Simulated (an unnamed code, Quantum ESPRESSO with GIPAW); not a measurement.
## Geometry and NMR shieldings of Li3GaF6

Aim: relax the atoms of Li3GaF6 and see how far that moves its NMR shieldings.

The geometry is computed with Quantum ESPRESSO with GIPAW 8.0dev (patched build); DFT, PBEsol, plane-wave PAW (pslibrary 1.0.0 recipes), relaxation.

**1. The structure**

The structure is cubic, space group Fm-3m (No. 225). The conventional cell has a = 7.703 Å, b = 7.703 Å, c = 7.703 Å, α = 90.00°, β = 90.00°, γ = 90.00°. Nearest to Ga lie 6 F at 1.90 Å. Nearest to F lie 1 Ga at 1.90 Å and 1 Li at 1.96 Å. Nearest to Li lie 6 F at 1.96 Å. Nearest to Li lie 12 F at 2.72 Å. Farther neighbours and most contacts between anions are not listed.

As a file:

```cif
data_structure
_symmetry_space_group_name_H-M 'P 1'
_symmetry_Int_Tables_number 1
_cell_length_a 5.4466
_cell_length_b 5.4466
_cell_length_c 5.4466
_cell_angle_alpha 60.000
_cell_angle_beta 60.000
_cell_angle_gamma 60.000
_cell_volume 114.25
loop_
_atom_site_label
_atom_site_type_symbol
_atom_site_fract_x
_atom_site_fract_y
_atom_site_fract_z
_atom_site_occupancy
Ga1 Ga 0.00000 0.00000 0.00000 1
F2 F 0.75388 0.24612 0.24612 1
F3 F 0.75388 0.24612 0.75388 1
F4 F 0.24612 0.75388 0.24612 1
F5 F 0.75388 0.75388 0.24612 1
F6 F 0.24612 0.75388 0.75388 1
F7 F 0.24612 0.24612 0.75388 1
Li8 Li 0.50000 0.50000 0.50000 1
Li9 Li 0.75000 0.75000 0.75000 1
Li10 Li 0.25000 0.25000 0.25000 1
```

**2. Relaxing the atoms**

The free atoms are relaxed at fixed cell.

Contents of relax.in:

```
&control
  calculation = 'relax'
  prefix = 'x'
  outdir = './tmp/'
  pseudo_dir = './'
  nstep = 50
  forc_conv_thr = 6.0d-04
  etot_conv_thr = 1.0d-05
/
&system
  ibrav = 0
  nat = 10
  ntyp = 3
  ecutwfc = 60
  ecutrho = 420
  nbnd = 32
/
&electrons
  conv_thr = 1.0d-08
  mixing_beta = 0.7
  electron_maxstep = 100
/
&ions
/
ATOMIC_SPECIES
  Ga 69.723 Ga.pbesol-dn-kjpaw_psl.1.0.0-gipaw.UPF
  F 18.998 F.pbesol-n-kjpaw_psl.1.0.0-gipaw.UPF
  Li 6.940 Li.pbesol-sl-kjpaw_psl.1.0.0-gipaw.UPF
CELL_PARAMETERS angstrom
  0.00000000 3.85134000 3.85134000
  3.85134000 0.00000000 3.85134000
  3.85134000 3.85134000 0.00000000
ATOMIC_POSITIONS crystal
  Ga 0.00000000 0.00000000 0.00000000
  F 0.75387600 0.24612400 0.24612400
  F 0.75387600 0.24612400 0.75387600
  F 0.24612400 0.75387600 0.24612400
  F 0.75387600 0.75387600 0.24612400
  F 0.24612400 0.75387600 0.75387600
  F 0.24612400 0.24612400 0.75387600
  Li 0.50000000 0.50000000 0.50000000
  Li 0.75000000 0.75000000 0.75000000
  Li 0.25000000 0.25000000 0.25000000
K_POINTS automatic
  3 3 3 0 0 0
```

The run is started by

```console
mpirun -np 4 pw.x -nk 4 -in relax.in > relax.out
```

What it wrote:

```text
In Ga.pbesol-dn-kjpaw_psl.1.0.0-gipaw.UPF the largest augmentation function (projectors 3 and 5, L = 1) is 7.7 times
     as large as its charge; the limit is 4.5
     Functions over the limit replaced by smooth ones with the moment of the charge, as mend_augmentation asks: 1
     This moves results (see INPUT_PW). Waves and levels in the save fit builds from 8.0dev_s219 on
     using ibrav=0 with symmetry is DISCOURAGED, use correct ibrav instead

     bravais-lattice index     =            0
     lattice parameter (alat)  =      10.2926  a.u.
     unit-cell volume          =     771.0138 (a.u.)^3
     number of atoms/cell      =           10
     number of atomic types    =            3
     number of electrons       =        64.00
     number of Kohn-Sham states=           32
     kinetic-energy cutoff     =      60.0000  Ry
     charge density cutoff     =     420.0000  Ry
     scf convergence threshold =      1.0E-08
     mixing beta               =       0.7000
     number of iterations used =            8  plain     mixing
     energy convergence thresh.=      1.0E-05
     force convergence thresh. =      6.0E-04
     Exchange-correlation= SLA-PW-PSX-PSC
                           (   1   4  10   8   0   0   0)
     nstep                     =           50

     celldm(1)=  10.292615  celldm(2)=   0.000000  celldm(3)=   0.000000
     celldm(4)=   0.000000  celldm(5)=   0.000000  celldm(6)=   0.000000

     crystal axes: (cart. coord. in units of alat)
               a(1) = (   0.000000   0.707107   0.707107 )
               a(2) = (   0.707107   0.000000   0.707107 )
               a(3) = (   0.707107   0.707107   0.000000 )

     reciprocal axes: (cart. coord. in units 2 pi/alat)
               b(1) = ( -0.707107  0.707107  0.707107 )
               b(2) = (  0.707107 -0.707107  0.707107 )
               b(3) = (  0.707107  0.707107 -0.707107 )

     PseudoPot. # 1 for Ga read from file:
     ./Ga.pbesol-dn-kjpaw_psl.1.0.0-gipaw.UPF

     PseudoPot. # 2 for F  read from file:
     ./F.pbesol-n-kjpaw_psl.1.0.0-gipaw.UPF

     PseudoPot. # 3 for Li read from file:
     ./Li.pbesol-sl-kjpaw_psl.1.0.0-gipaw.UPF

     atomic species   valence    mass     pseudopotential
     Ga               13.00    69.72300     Ga( 1.00)
     F                 7.00    18.99800     F ( 1.00)
     Li                3.00     6.94000     Li( 1.00)

     48 Sym. Ops., with inversion, found

   Cartesian axes

     site n.     atom                  positions (alat units)
         1        Ga     tau(   1) = (   0.0000000   0.0000000   0.0000000  )
         2        F      tau(   2) = (   0.3480719   0.7071068   0.7071068  )
         3        F      tau(   3) = (   0.7071068   1.0661417   0.7071068  )
         4        F      tau(   4) = (   0.7071068   0.3480719   0.7071068  )
         5        F      tau(   5) = (   0.7071068   0.7071068   1.0661417  )
         6        F      tau(   6) = (   1.0661417   0.7071068   0.7071068  )
         7        F      tau(   7) = (   0.7071068   0.7071068   0.3480719  )
         8        Li     tau(   8) = (   0.7071068   0.7071068   0.7071068  )
         9        Li     tau(   9) = (   1.0606602   1.0606602   1.0606602  )
        10        Li     tau(  10) = (   0.3535534   0.3535534   0.3535534  )

     number of k points=     4
                       cart. coord. in units 2pi/alat
        k(    1) = (   0.0000000   0.0000000   0.0000000), wk =   0.0740741
        k(    2) = (   0.2357023   0.2357023  -0.2357023), wk =   0.5925926
        k(    3) = (   0.4714045  -0.0000000   0.0000000), wk =   0.4444444
        k(    4) = (  -0.0000000  -0.4714045   0.4714045), wk =   0.8888889

     Dense  grid:   112027 G-vectors     FFT dimensions: (  72,  72,  72)

     Smooth grid:    48455 G-vectors     FFT dimensions: (  54,  54,  54)

     Initial potential from superposition of free atoms

     starting charge      63.9829, renormalised to      64.0000
     Starting wfcs are   48 randomized atomic wfcs

     Self-consistent Calculation

     iteration #  1     ecut=    60.00 Ry     beta= 0.70
     Davidson diagonalization with overlap
     ethr =  1.00E-02,  avg # of iterations =  1.0

     total energy              =    -672.69956977 Ry
     estimated scf accuracy    <       1.10275303 Ry

     iteration #  2     ecut=    60.00 Ry     beta= 0.70
     Davidson diagonalization with overlap
     ethr =  1.72E-03,  avg # of iterations =  7.0

     total energy              =    -673.13194449 Ry
     estimated scf accuracy    <       1.17308303 Ry

     iteration #  3     ecut=    60.00 Ry     beta= 0.70
     Davidson diagonalization with overlap
     ethr =  1.72E-03,  avg # of iterations =  3.0

     total energy              =    -673.35007414 Ry
     estimated scf accuracy    <       0.03582761 Ry

     iteration #  4     ecut=    60.00 Ry     beta= 0.70
     Davidson diagonalization with overlap
     ethr =  5.60E-05,  avg # of iterations =  6.0

     total energy              =    -673.38815121 Ry
     estimated scf accuracy    <       0.00188883 Ry

     iteration #  5     ecut=    60.00 Ry     beta= 0.70
     Davidson diagonalization with overlap
     ethr =  2.95E-06,  avg # of iterations =  6.5

     total energy              =    -673.38963160 Ry
[...]
End of self-consistent calculation
     [one-electron energies left out]

!    total energy              =    -673.38970675 Ry
     total all-electron energy =     -5126.108253 Ry
[...]
The total energy is the sum of the following terms:
     one-electron contribution =    -331.22983560 Ry
     hartree contribution      =     204.34504894 Ry
     xc contribution           =    -105.63920185 Ry
     ewald contribution        =    -266.98291339 Ry
     one-center paw contrib.   =    -173.88280486 Ry

     convergence has been achieved in   5 iterations

     Forces acting on atoms (cartesian axes, Ry/au):

[...]
Total force =     0.005454     Total SCF correction =     0.000136
     Energy error            =      8.0E-05 Ry
     Gradient error          =      2.2E-03 Ry/Bohr

     number of scf cycles    =   2
     number of bfgs steps    =   1

     energy             old  =    -673.3896268137 Ry
     energy             new  =    -673.3897067516 Ry

     CASE: energy            _new < energy            _old

     new trust radius        =       0.0045842895 bohr
     new conv_thr            =       0.0000000004 Ry

ATOMIC_POSITIONS (crystal)
[...]
XML data file
     NEW-OLD atomic charge density approx. for the potential

     Self-consistent Calculation

[...]
Threshold (ethr) on eigenvalues was too large:
     Diagonalizing with lowered threshold

[...]
total energy              =    -673.38973841 Ry
[...]
End of self-consistent calculation
     [one-electron energies left out]

!    total energy              =    -673.38973841 Ry
     total all-electron energy =     -5126.108284 Ry
[...]
The total energy is the sum of the following terms:
     one-electron contribution =    -331.75771113 Ry
     hartree contribution      =     204.63316271 Ry
     xc contribution           =    -105.64844632 Ry
     ewald contribution        =    -266.71884968 Ry
     one-center paw contrib.   =    -173.89789398 Ry

     convergence has been achieved in   7 iterations

     Forces acting on atoms (cartesian axes, Ry/au):

[...]
Total force =     0.000172     Total SCF correction =     0.000021
     SCF correction compared to forces is large: reduce conv_thr to get better values
     Energy error            =      3.2E-05 Ry
     Gradient error          =      7.0E-05 Ry/Bohr

     number of scf cycles    =   3
     number of bfgs steps    =   2

     energy             old  =    -673.3897067516 Ry
     energy             new  =    -673.3897384068 Ry

     CASE: energy            _new < energy            _old

     new trust radius        =       0.0001493707 bohr
     new conv_thr            =            1.0E-10 Ry

ATOMIC_POSITIONS (crystal)
[...]
XML data file
     NEW-OLD atomic charge density approx. for the potential

     Self-consistent Calculation

     iteration #  1     ecut=    60.00 Ry     beta= 0.70
[...]
Threshold (ethr) on eigenvalues was too large:
     Diagonalizing with lowered threshold

     Davidson diagonalization with overlap
     ethr =  1.92E-11,  avg # of iterations =  6.0

     total energy              =    -673.38973844 Ry
     estimated scf accuracy    <       0.00000002 Ry

     iteration #  2     ecut=    60.00 Ry     beta= 0.70
     Davidson diagonalization with overlap
     ethr =  3.18E-11,  avg # of iterations =  3.0

     total energy              =    -673.38973844 Ry
     estimated scf accuracy    <          2.1E-09 Ry

     iteration #  3     ecut=    60.00 Ry     beta= 0.70
     Davidson diagonalization with overlap
     ethr =  3.20E-12,  avg # of iterations =  3.0

     total energy              =    -673.38973844 Ry
     estimated scf accuracy    <          1.1E-10 Ry

     iteration #  4     ecut=    60.00 Ry     beta= 0.70
     Davidson diagonalization with overlap
     ethr =  1.69E-13,  avg # of iterations =  6.0

     total energy              =    -673.38973844 Ry
     estimated scf accuracy    <          1.3E-10 Ry

     iteration #  5     ecut=    60.00 Ry     beta= 0.70
     Davidson diagonalization with overlap
     ethr =  1.69E-13,  avg # of iterations =  2.0

     End of self-consistent calculation
     [one-electron energies left out]

!    total energy              =    -673.38973844 Ry
     total all-electron energy =     -5126.108284 Ry
     estimated scf accuracy    <          1.5E-11 Ry

     The total energy is the sum of the following terms:
     one-electron contribution =    -331.77487715 Ry
     hartree contribution      =     204.64239047 Ry
     xc contribution           =    -105.64870714 Ry
     ewald contribution        =    -266.71019775 Ry
     one-center paw contrib.   =    -173.89834687 Ry

     convergence has been achieved in   5 iterations

     Forces acting on atoms (cartesian axes, Ry/au):

[...]
atom    6 type  2   force =     0.00000377   -0.00000000    0.00000000
     atom    7 type  2   force =    -0.00000000    0.00000000   -0.00000377
     atom    8 type  3   force =    -0.00000000   -0.00000000   -0.00000000
     atom    9 type  3   force =     0.00000000    0.00000000    0.00000000
     atom   10 type  3   force =     0.00000000   -0.00000000   -0.00000000

     Total force =     0.000009     Total SCF correction =     0.000009
     SCF correction compared to forces is large: reduce conv_thr to get better values
     Energy error            =      3.5E-08 Ry
     Gradient error          =      3.8E-06 Ry/Bohr

     bfgs converged in   4 scf cycles and   3 bfgs steps
     (criteria: energy <  1.0E-05 Ry, force <  6.0E-04 Ry/Bohr)

     End of BFGS Geometry Optimization

     Final energy             =    -673.3897384416 Ry

     File ./tmp/x.bfgs deleted, as requested
Begin final coordinates

ATOMIC_POSITIONS (crystal)
[...]
F                0.2455124843        0.7544875157        0.7544875157
F                0.2455124843        0.2455124843        0.7544875157
Li               0.5000000000        0.5000000000        0.5000000000
Li               0.7500000000        0.7500000000        0.7500000000
Li               0.2500000000        0.2500000000        0.2500000000
End final coordinates

     XML data file, charge density, pseudopotentials, collected wavefunctions

   JOB DONE.
```

The job ended after 46 s (4 MPI ranks of Arm Neoverse V1, shared host; peak memory 0.92 GiB).

No atom moved by 0.005 Å in the relaxation.

**3. Shieldings on the relaxed structure**

The current that a uniform magnetic field induces gives the shielding at each nucleus.

pw.x and gipaw.x (a patched development version of Quantum ESPRESSO), PBEsol, 70 Ry, mesh 3×3×3.

Contents of nmr.in:

```
&inputgipaw
  job = 'nmr'
  prefix = 'x'
  tmp_dir = './tmp/'
  restart_mode = 'from_scratch'
  verbosity = 'low'
  q_gipaw = 0.01
  spline_ps = .true.
  conv_threshold = 1.0d-11
  use_nmr_macroscopic_shape = .false.
  pawproj(1) = .true.
  pawproj(2) = .true.
  pawproj(3) = .true.
/
```

The run is started by

```console
mpirun -np 4 gipaw.x -in nmr.in > nmr.out
```

What it wrote:

```text
[banner, memory and clock lines left out]
[a note of our patched build left out]

     Parallelizing q-star over 1 images

     IMPORTANT: XC functional enforced from input :
     Exchange-correlation= PBESOL
                           (   1   4  10   8   0   0   0)
     Any further DFT definition will be discarded
     Please, verify this is what you really want

     In Ga.pbesol-dn-kjpaw_psl.1.0.0-gipaw.UPF the largest augmentation function (projectors 3 and 5, L = 1) is 7.7 times
     as large as its charge; the limit is 4.5
     Functions over the limit replaced by smooth ones with the moment of the charge, as in the saved run: 1

[...]
alpha_pv=     86.0328 eV

     spline_ps is .false., expect some extrapolation errors

     q-space interpolation up to    84.00 Rydberg

     GIPAW job: nmr
     NMR macroscopic correction: no
[...]
Computing the magnetic susceptibility     isolve=0    ethr=  0.1000E-10
     Starting from scratch
     k-point #    1 of     4      pool #  1    cpu time:       1.2
[...]
Ga      1    anisotropy:      0.00    eta:    0.0000
[...]
Atom  2  F   pos: (  0.347207  0.707107  0.707107)  Total sigma:         304.58
[...]
F       2    anisotropy:     87.55    eta:    0.0000
[...]
Atom  3  F   pos: (  0.707107  1.067006  0.707107)  Total sigma:         304.58
[...]
Atom  4  F   pos: (  0.707107  0.347207  0.707107)  Total sigma:         304.58
[...]
Atom  5  F   pos: (  0.707107  0.707107  1.067006)  Total sigma:         304.58
[...]
Atom  6  F   pos: (  1.067006  0.707107  0.707107)  Total sigma:         304.58
[...]
Atom  7  F   pos: (  0.707107  0.707107  0.347207)  Total sigma:         304.58
[...]
Atom  8  Li  pos: (  0.707107  0.707107  0.707107)  Total sigma:          82.13
[...]
Li      8    anisotropy:     -0.00    eta:    0.0000
[...]
Atom  9  Li  pos: (  1.060660  1.060660  1.060660)  Total sigma:          85.32
[...]
Li      9    anisotropy:      0.00    eta:    0.0000
[...]
Atom 10  Li  pos: (  0.353553  0.353553  0.353553)  Total sigma:          85.32
[...]
```

Run time: 4.5 min. Hardware: 4 MPI ranks; peak memory 0.64 GiB.

Before and after:

```csv
site,atom no.,mean bond before (Å),after (Å),σ_iso before (ppm),after (ppm)
Ga,1,1.896,1.891,1701.5,1697.2
F,2,2.458,2.458,303.3,304.6
Li(1),8,1.956,1.960,82.07,82.13
Li(2),9,2.723,2.724,85.31,85.32
```

**4. What came out**

- σ_iso of Ga: 1697 ppm
- σ_iso of F: 304.6 ppm
- σ_iso of Li(1): 82.13 ppm
- σ_iso of Li(2): 85.32 ppm

**Reading.** The largest change of shielding is -4.3 ppm, on Ga. The largest move of an atom is 0.005 Å in the cell's frame. This build of gipaw.x prints that it is not audited and that its numbers are no references by themselves. The session's other runs are not shown; 0 of its 10 runs failed.

[Banner, clock, file and message-heading lines were taken out of the pw.x and gipaw.x logs.]

[Logs are printed without paths, hosts, clocks, repeated set-up lines and the standing remarks that a program may print on its own settings, such as how far it seeks lower states.]

[Hosts, paths, dates, database ids (printed as entryN), source tags and the programs' standing remarks are cut or masked in the printed files.]
